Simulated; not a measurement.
## V2H: from a trial structure to a relaxed crystal

These are results of DFT PBE, scalar-relativistic, plane waves, PAW, not measurements. Cutoff 420 eV, Γ-centred k mesh, Gaussian smearing, no spin polarisation in the final step.

A relaxed cell is given with its space group left out.

```
V H
1.0
     3.09632    0.00000    0.00000
     0.00000    3.09632    0.00000
     0.00000    0.00000    6.17577
V H
4 2
Direct
  0.00000 0.50000 0.13228
  0.00000 0.50000 0.63228
  0.50000 0.00000 0.36772
  0.50000 0.00000 0.86772
  0.00000 0.00000 0.00000
  0.50000 0.50000 0.50000
```

Energies over the elements count from the elements' standard structures at the same level (H₂ as a molecule), with no empirical corrections.

Q: What space group does it have?

A: P4_2/nmc (No. 137). Conventional cell: a = 3.096 Å, c = 6.176 Å. V is coordinated by 2 H at 1.75 Å; H has 4 V at 1.75 Å.

Q: What is its formation energy per atom?

A: -0.11 eV/atom.

Q: Is it a metal?

A: Yes, bands cross the Fermi level on the 12×12×6 mesh.

The final run used a 12×12×6 mesh on its 6-atom cell and 0.10 eV smearing. For metals, differences of a few meV/atom aren't resolved. The cell came from a trial start, so V2H may not exist in this structure.

Cost: 3 runs of about 1.6 core-minutes in all, on Intel Xeon Platinum 8488C (Sapphire Rapids) (shared hosts).